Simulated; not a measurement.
## ZrBe₂Ge₂: reading a single point

```xyz
10
Lattice="3.9914 -0.0053 0.0059 -0.0053 3.9713 0.0075 0.0145 0.0184 9.8623" Properties=species:S:1:pos:R:3 pbc="T T T"
Ge    1.1072    1.0173    3.6575
Ge    3.0626    2.8070    6.5735
Zr    1.0937    0.8982    7.2121
Zr    3.0932    2.9082    2.5443
Be    1.0521    1.1829    0.6995
Be    2.9305    2.8558    8.7462
Ge    3.0502    1.0878    9.7151
Ge    0.8198    3.0396    9.7138
Be    3.0371    0.9808    4.9732
Be    0.8422    3.1467    5.0664
```

Level: r2SCAN, no spin polarisation; 500 eV; 5×5×2 (shifted by 0, 0.5, 0 steps) mesh; fermi-dirac occupations (width 0.1 eV); the program, fixed geometry.

(1) How is the charge shared?

(2) What does the stress say?

(3) Where is the largest force?

(4) Is there a gap?

Origin: a known structure type with other elements, at an estimated volume, so it need not be a known compound. Caveats: the k mesh is coarse if the cell is a metal; atoms or cell far from equilibrium.

## Answers

(1) Bader charges in e: Zr +1.42 to +1.47, Be +1.16 to +1.43, Ge -2.45 to -1.66. In the mean Zr gives up most and Ge takes most.

(2) The pressure is -1.9 GPa (compression positive), so with the atoms held at these fractions the cell would first shrink; the forces are large, so a full relaxation may end otherwise. The principal stresses -5.1, -2.9, 2.2 GPa differ, so its shape would change too.

(3) The largest is on Be6: 3.11 eV/Å, components (-1.20, 2.00, -2.05). It makes 155° with the line to a nearest neighbour, Ge7 at 2.02 Å, pointing away from it.

(4) It is a metal, with about 5.2 states/eV a cell as the mean within 0.25 eV of the Fermi level, mostly Zr d (56 %) and Ge p (18 %).

Timing: the run behind this (10 atoms in its input) needed 4.8 min of wall time on one thread (processor not recorded). The program was a development build.
